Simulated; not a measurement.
Molecular dynamics on a 1×1×1 supercell (4 atoms) of MgCdTe2 (ordering on zincblende), relaxed with r2SCAN. Forces come from r2SCAN: Langevin thermostat and barostat (NPT), 600 K, steps of 1 fs. Spin polarisation is off, nuclei are classical, and the run is far too short for thermal averages. The structure comes from a prototype and may be hypothetical.

```yaml
crystal:
  lattice:
    - [2.3046853897, 1.3306107302, 7.5031713383]
    - [-2.3046853897, 1.3306107302, 7.5031713383]
    - [0.0, -2.6612214603, 7.5031713383]
  atoms:
    - { symbol: Mg, position: [1.0008270698, 0.0008270698, 0.0008270698] }
    - { symbol: Cd, position: [0.4994689552, 0.4994689552, 0.4994689552] }
    - { symbol: Te, position: [0.3733188524, 0.3733188524, 0.3733188524] }
    - { symbol: Te, position: [0.8763851227, 0.8763851227, 0.8763851227] }
kpoints:
  mp_grid: { grid: [4, 4, 4] }
hamiltonian:
  xc: r2scan
scf:
  occupations: { method: fermi_dirac, width: 0.052 }
md:
  ensemble: npt_langevin
  temperature: 600
  timestep: 1.0
  n_steps: 20
  initial_velocities: maxwell_boltzmann
  seed: 2227
```

Command: `dft run input.yaml --threads 4 --pin off --max-ram 3686MiB --backend cpu --events-out ev --progress --plain --runs-dir out`. Wall time 2.8 min on 4 threads of Arm Neoverse V1, on a shared host; peak host memory 0.89 GiB.

```csv
step,t (fs),T (K),free energy F from step 0 (meV/atom),kinetic energy (meV/atom),pressure (GPa),volume (Å³/atom),largest force (eV/Å)
0,0,450,0.0,58.2,0.25,34.51,0.02
1,1,492,0.0,63.6,0.27,34.51,0.03
2,2,472,0.2,61.0,0.27,34.51,0.07
3,3,542,0.4,70.1,0.32,34.49,0.11
4,4,482,0.7,62.3,0.32,34.47,0.15
5,5,511,1.1,66.0,0.37,34.45,0.18
6,6,543,1.6,70.1,0.42,34.42,0.22
7,7,568,2.2,73.5,0.46,34.40,0.25
8,8,548,2.9,70.9,0.47,34.39,0.28
9,9,556,3.7,71.9,0.51,34.37,0.32
10,10,551,4.6,71.2,0.54,34.35,0.36
11,11,563,5.6,72.8,0.58,34.33,0.39
12,12,531,6.8,68.6,0.62,34.31,0.43
13,13,554,8.1,71.6,0.68,34.27,0.47
14,14,625,9.6,80.8,0.77,34.24,0.51
15,15,569,11.2,73.6,0.80,34.21,0.55
16,16,597,12.7,77.1,0.86,34.18,0.58
17,17,554,14.2,71.6,0.89,34.16,0.61
18,18,543,15.7,70.2,0.93,34.14,0.64
19,19,619,17.2,80.0,1.01,34.11,0.66
20,20,583,18.9,75.3,1.06,34.08,0.68
```

The temperature goes from 450 K to 583 K in 20 fs. The first value is 3/4 of the setting, since velocities are drawn without the motion of the centre of mass and T is counted over all atoms.

Positions (Å) and forces (eV/Å) at step 20:
```
cell (Å): 2.295 1.325 7.472; -2.295 1.325 7.472; 0.000 -2.650 7.472
Mg   2.282   1.361   7.398     0.302   0.018   0.604
Cd  -0.053  -0.055  11.175     0.283   0.347   0.050
Te   0.069   0.030   8.395    -0.312  -0.002  -0.321
Te   0.005   0.042  19.654    -0.273  -0.364  -0.333
```
